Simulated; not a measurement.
# ScAs: relaxed-ion elastic tensor

The calculation used an electronic-structure code, DFT PBEsol, scalar-relativistic, plane waves, PAW. Plane waves to 420 eV; Γ-centred k mesh 8×8×8; fixed occupations. No spin polarisation.

The cell is fixed (symmetry leaves no force on the atoms) and stands under -0.1 GPa:
```yaml
crystal:
  lattice:
    - [0.00000, 3.02050, 3.02050]
    - [3.02050, 0.00000, 3.02050]
    - [3.02050, 3.02050, 0.00000]
  atoms:
    - { symbol: Sc, position: [0.00000, 0.00000, 0.00000] }
    - { symbol: As, position: [0.25000, 0.25000, 0.25000] }
```

The cell is the ideal cubic zincblende prototype; whether it is the stable structure of this composition wasn't checked.

Problem. Give the relaxed-ion elastic constants (GPa, Voigt order xx yy zz yz xz xy, on the axes of the cell above).

Solution.
C11 = 63.2, C12 = 56.9, C13 = 56.9, C22 = 63.2, C23 = 56.9, C33 = 63.2, C44 = 9.2, C55 = 9.2, C66 = 9.2 GPa; the others vanish.

Problem. Is the crystal stable against homogeneous strain?

Solution. Yes: the least eigenvalue of the tensor is 6.3 GPa.

Problem. And the moduli of a polycrystal (Hill averages)?

Solution. B = 59 GPa, G = 6 GPa, E = 17 GPa, ν = 0.45.

Cost: 1 run of about 3.3 core-minutes, on Arm Neoverse N1 (shared hosts).